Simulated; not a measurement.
**Energy ranking of Ta4W structures**

Method: DFT PBE, scalar-relativistic, plane waves, PAW. Settings: cutoff 420 eV, Γ-centred meshes spaced at most about 0.3 Å⁻¹, and about 0.25 Å⁻¹ or finer for metals (2π included), Gaussian smearing. No spin polarisation.

The zero of energy is the elements' standard structures at the same level; no fitted shifts are applied.

All energies are static (0 K, no zero-point motion). Larger cells and other orderings weren't all tried, so the list isn't exhaustive. The k mesh leaves some 4 meV/atom of noise in the energy of each metallic cell. Spin–orbit coupling, which can matter for Ta and W, is left out.

Invented guesses were relaxed alike, and ends that match in structure were merged. ΔE counts from the first row. Coordination counts all near atoms (those within 1.25 times the shortest distance at each site; a plus sign parts nearer from farther groups). The ends were matched against large subsets of the Crystallography Open Database and the Materials Project, so a missing match doesn't prove that a structure is unreported.

```json
{"#": "1", "reached from": "Ta and W ordered on bcc sites", "type and space group": "R-3m (No. 166)", "atoms": "5", "Å³/atom": "17.8", "coordination": "Ta 8+6, W 8+6", "ΔE (meV/atom)": "0", "gap on mesh (eV)": "0.00", "in databases": "no match"}
{"#": "2", "reached from": "Ta and W ordered on bcc sites", "type and space group": "I4/mmm (No. 139)", "atoms": "5", "Å³/atom": "17.8", "coordination": "Ta 8+6, W 8+6", "ΔE (meV/atom)": "8", "gap on mesh (eV)": "0.00", "in databases": "no match"}
{"#": "3", "reached from": "Ta and W ordered on fcc sites", "type and space group": "I4/m (No. 87)", "atoms": "5", "Å³/atom": "18.2", "coordination": "Ta 12, W 4+8", "ΔE (meV/atom)": "214", "gap on mesh (eV)": "0.00", "in databases": "no match"}
```

The lowest: Space group R-3m (No. 166), trigonal, a = 4.646 Å, c = 14.264 Å. Ta on its first site is surrounded by 3 W at 2.83 Å, 5 Ta at 2.88–2.92 Å and 6 Ta at 3.25–3.27 Å; around Ta on its second site lie 1 W at 2.79 Å, 7 Ta at 2.81–2.88 Å, 3 Ta at 3.27 Å and 3 W at 3.32 Å; around W lie 8 Ta at 2.79–2.83 Å and 6 Ta at 3.32 Å. Its energy over the elements is −0.04 eV/atom. Whether it is stable depends on the other phases of the system, which aren't compared here. An observed structure of this formula, if there is one, may be missing.

```
Ta W
1.0
     2.32306    1.34122    4.75455
    -2.32306    1.34122    4.75455
     0.00000   -2.68244    4.75455
Ta W
4 1
Direct
  0.89751 0.89751 0.89751
  0.10249 0.10249 0.10249
  0.69561 0.69561 0.69561
  0.30439 0.30439 0.30439
  0.50000 0.50000 0.50000
```

The second: Space group I4/mmm (No. 139), tetragonal, a = 3.279 Å, c = 16.540 Å. Ta on its first site has 4 W at 2.81 Å, 4 Ta at 2.88 Å and 6 Ta at 3.18–3.38 Å; Ta on its second site is surrounded by 8 Ta at 2.86–2.88 Å, 5 Ta at 3.28–3.38 Å and 1 W at 3.30 Å; W has 8 Ta at 2.81 Å, 4 W at 3.28 Å and 2 Ta at 3.30 Å. Counting all near atoms, the first and the second both have Ta 8+6, W 8+6. Cells relaxed within their symmetry can be saddle points. Some types were kept out of the candidates beforehand, so the set may lack a known form.
